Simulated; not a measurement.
All numbers below come from an electronic-structure code, DFT PBE, scalar-relativistic, plane waves, PAW. Settings: cutoff 420 eV, Γ-centred meshes spaced at most about 0.3 Å⁻¹, and about 0.25 Å⁻¹ or finer for metals (2π included), Gaussian smearing. No spin polarisation.

Temperature and zero-point effects are left out.

Compare these two cells of ScIn3SbP, each relaxed at this level.

A. Space group P4/mmm (No. 123), tetragonal, a = 3.952 Å, c = 11.449 Å. Sc is surrounded by 4 Sb at 2.79 Å; around In on a site of symmetry 4mm lie 1 P at 2.70 Å and 1 Sb at 3.02 Å; In on a site of symmetry 4/mmm has 4 P at 2.79 Å; around Sb lie 4 Sc at 2.79 Å and 2 In at 3.02 Å; around P lie 6 In at 2.70–2.79 Å.

B. Space group P4/mmm (No. 123), tetragonal, a = 3.991 Å, c = 11.639 Å. Sc is surrounded by 6 In at 2.82–2.90 Å; around In on a site of symmetry 4mm lie 1 Sc at 2.90 Å and 1 Sb at 2.92 Å; In on a site of symmetry 4/mmm is surrounded by 4 Sc at 2.82 Å; Sb has 4 P at 2.82 Å and 2 In at 2.92 Å; around P lie 4 Sb at 2.82 Å.

Question: Which arrangement of the elements on these sites is preferred, and by what margin?

Answer: A is lower, by 263 meV/atom. The two share one framework of sites and differ in which element sits where. A has space group P4/mmm (No. 123), 29.8 Å³/atom and no gap on its mesh; B has space group P4/mmm (No. 123), 30.9 Å³/atom and no gap. Counting P or Sb atoms around In and Sc (for each partner element, those within 1.25 times its shortest distance or 1.15 times the sum of covalent radii, where it is the nearest in units of that sum or under 1.3; a plus sign parts groups by distance over the sum of covalent radii; the shortest distance is added where it exceeds 1.18 times the sum of covalent radii; a slash parts the counts of unlike sites), A has Sc 4, In 2/4 and B has Sc 2+8 from 5.8 Å, In 1/8 from 6.5 Å. The denser one is the lower, and pressure would at first widen the difference. Even the lower one lies +0.03 eV/atom against the reference forms of the elements (uncorrected), so neither is stable at this level. Both come from invented guesses.

Spin–orbit coupling, which can matter for Sb, is left out. Cells relaxed within their symmetry can be saddle points.
